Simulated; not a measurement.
Computed with DFT PBE, scalar-relativistic, plane waves, PAW. All cells share a 420 eV cutoff and Γ-centred k meshes spaced at most about 0.3 Å⁻¹ (about 0.25 or finer for metals, 2π included). No spin polarisation.

Temperature and zero-point effects are left out.

**Question.** Which of these relaxed structures of BeTe₅ is the lowest in energy?
A. Space group F-43m (No. 216), cubic, a = 9.879 Å. Around Be lie 4 Te at 2.31 Å and 4 Te at 4.28 Å; Te on a site of symmetry -43m has 12 Te at 4.13 Å and 4 Be at 4.28 Å (long against the sum of covalent radii); Te on a site of symmetry 3m is surrounded by 1 Be at 2.31 Å, 3 Te at 3.21 Å, 3 Te at 3.77 Å and 3 Te at 4.13 Å.
B. Space group P6/mmm (No. 191), hexagonal, a = 6.856 Å, c = 4.961 Å. Be has 6 Te at 3.96 Å and 12 Te at 4.23 Å (long against the sum of covalent radii); Te on a site of symmetry mmm is surrounded by 4 Te at 3.17 Å, 4 Te at 3.43 Å and 4 Be at 4.23 Å; Te on a site of symmetry -6m2 has 6 Te at 3.17 Å, 3 Te at 3.96 Å and 3 Be at 3.96 Å.
C. Space group P4/mmm (No. 123), tetragonal, a = 3.534 Å, c = 12.615 Å. Around Be lie 8 Te at 2.87 Å, 4 Be at 3.53 Å and 2 Te at 4.20 Å; around Te on a site of symmetry 4mm lie 4 Te at 3.27 Å, 4 Te at 3.53 Å, 4 Te at 3.74 Å, 1 Be at 4.20 Å and 1 Te at 4.22 Å; Te on a second site of symmetry 4mm has 1 Te at 2.83 Å, 4 Be at 2.87 Å, 4 Te at 3.53 Å and 4 Te at 3.74 Å; Te on a site of symmetry 4/mmm has 8 Te at 3.27 Å and 4 Te at 3.53 Å.
D. Space group P-3m1 (No. 164), trigonal, a = 6.364 Å, c = 6.827 Å. Around Be lie 6 Te at 3.18 Å; around Te on a site of symmetry 2/m lie 6 Te at 3.02–3.18 Å and 2 Be at 3.18 Å; Te on a site of symmetry 3m has 3 Te at 3.02 Å.

**Answer.** C. The next of these, D, lies 203 meV/atom higher. Counting Te atoms around Be (those within 1.25 times the shortest such distance or 1.15 times the sum of covalent radii, 1.27 where that leaves under three; the shortest distance is added where it exceeds 1.18 times the sum of covalent radii): C has Be 8 from 2.9 Å; D has Be 6 from 3.2 Å; A has Be 4; B has Be 18 from 4.0 Å. C holds Te–Te pairs (shortest 2.83 Å); D holds Te–Te nets (shortest 3.02 Å) (bonds between like non-metal atoms; other contacts aren't counted). All come from invented guesses. The lowest form computed isn't among them: it has space group P-62m (No. 189), 28.2 Å³/atom and lies 143 meV/atom below the best shown. Even the lowest of the cells shown lies +0.40 eV/atom against the elements.

No dispersion correction is applied, so the spacing and binding between layers, chains or molecules are poorly described (P4/mmm, P-3m1), and this can change margins and order among such cells. Spin–orbit coupling, which can matter for Te, is left out. Be atoms have no neighbour within bonding distance in P6/mmm, so such a cell has in effect fallen apart. Cells relaxed within their symmetry can be saddle points. Some candidate types were left out of the draw beforehand, so a known form may be missing.
